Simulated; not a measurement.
**Structure search for Ca₅SnN**

Theory: DFT PBE, scalar-relativistic, plane waves, PAW. All cells share a 420 eV cutoff and Γ-centred k meshes spaced at most about 0.3 Å⁻¹ (about 0.25 or finer for metals, 2π included). No spin polarisation.

Energies over the elements count from the elements' standard structures at the same level (N₂ as a molecule), with no fitted energy shifts. The references include grey tin.

Temperature and zero-point effects are left out. Larger cells and other orderings weren't all tried, so the list isn't exhaustive. A magnetic state wasn't ruled out in cells without spin, among them Cm, P3m1, I4mm, P4/m, P4/mmm.

Invented guesses were relaxed alike, and ends that match in structure were merged. ΔE counts from the first row. Coordination counts Ca or Sn atoms around N (for each partner element, those within 1.25 times its shortest distance or 1.15 times the sum of covalent radii, where it is the nearest in units of that sum or under 1.3).

| # | reached from | type and space group | atoms | Å³/atom | coordination | ΔE (meV/atom) | gap on mesh (eV) |
| --- | --- | --- | --- | --- | --- | --- | --- |
| 1 | BiPbF5 type (P1), changed on relaxing | Cm (No. 8) | 7 | 31.9 | N 5 | 0 | 0.00 |
| 2 | a cell proposed by chemical analogy | P3m1 (No. 156) | 7 | 30.3 | N 6 | 52 | 0.00 |
| 3 | a cell proposed by chemical analogy | I4mm (No. 107) | 7 | 29.9 | N 6 | 69 | 0.00 |
| 4 | random cell | P4/m (No. 83) | 7 | 31.8 | N 6 | 142 | 0.00 |
| 5 | a cell proposed by chemical analogy | P4/mmm (No. 123) | 7 | 25.9 | N 8 | 176 | 0.00 |

The lowest: Space group Cm (No. 8), monoclinic, a = 12.533 Å, b = 4.992 Å, c = 8.233 Å, β = 120.0°. Ca on its first site is surrounded by 1 N at 2.26 Å, 2 Ca at 3.39 Å and 1 Sn at 3.42 Å; around Ca on its second site lie 1 N at 2.31 Å, 3 Ca at 3.32–3.45 Å, 3 Sn at 3.56–3.73 Å and 5 Ca at 3.87–4.02 Å; around Ca on its third site lie 2 N at 2.50 Å, 1 Sn at 3.21 Å, 6 Ca at 3.32–3.45 Å and 2 Ca at 3.82–3.91 Å; Sn is surrounded by 9 Ca at 3.15–3.73 Å and 2 N at 4.05 Å; N has 3 Ca at 2.25–2.31 Å, 2 Ca at 2.50 Å and 2 Sn at 4.05 Å; 2 more sites not described. Its energy over the elements is −0.45 eV/atom. It lies below the elements, which doesn't yet make it stable against other compounds or structures. An observed structure of this formula, if there is one, may be missing.

```yaml
crystal:
  lattice:
    - [6.26633, -2.49591, 0.00000]
    - [6.26633, 2.49591, 0.00000]
    - [-4.11347, 0.00000, 7.13130]
  atoms:
    - { symbol: Ca, position: [0.10908, 0.10908, 0.27235] }
    - { symbol: Ca, position: [0.38613, 0.38613, 0.85728] }
    - { symbol: Ca, position: [0.79137, 0.79137, 0.55138] }
    - { symbol: Ca, position: [0.74417, 0.74417, 0.05520] }
    - { symbol: Ca, position: [0.46851, 0.46851, 0.51555] }
    - { symbol: Sn, position: [0.08267, 0.08267, 0.83822] }
    - { symbol: N, position: [0.29559, 0.29559, 0.53503] }
```

The second: Space group P3m1 (No. 156), trigonal, a = 3.690 Å, c = 17.992 Å. Around Ca on its first site lie 3 Sn at 3.30 Å, 6 Ca at 3.69 Å and 3 Ca at 3.97 Å; Ca on its second site is surrounded by 12 Ca at 3.69–3.97 Å; around Sn lie 3 Ca at 3.30 Å, 3 Ca at 3.51 Å, 6 Sn at 3.69 Å and 1 N at 4.11 Å; N has 6 Ca at 2.43–2.50 Å, 6 N at 3.69 Å and 1 Sn at 4.11 Å; 3 more sites not described. Counting Ca or Sn atoms around N, the first has N 5 and the second has N 6. Cells relaxed within their symmetry can be saddle points.

```
Ca Sn N
1.0
     3.68956    0.00000    0.00000
    -1.84478    3.19525    0.00000
     0.00000    0.00000   17.99242
Ca Sn N
5 1 1
Direct
  0.33333 0.66667 0.47778
  0.66667 0.33333 0.66397
  0.33333 0.66667 0.04472
  0.66667 0.33333 0.18247
  0.00000 0.00000 0.84437
  0.00000 0.00000 0.33744
  0.00000 0.00000 0.10927
```

Some candidate types were left out of the draw beforehand, so a known form may be missing.
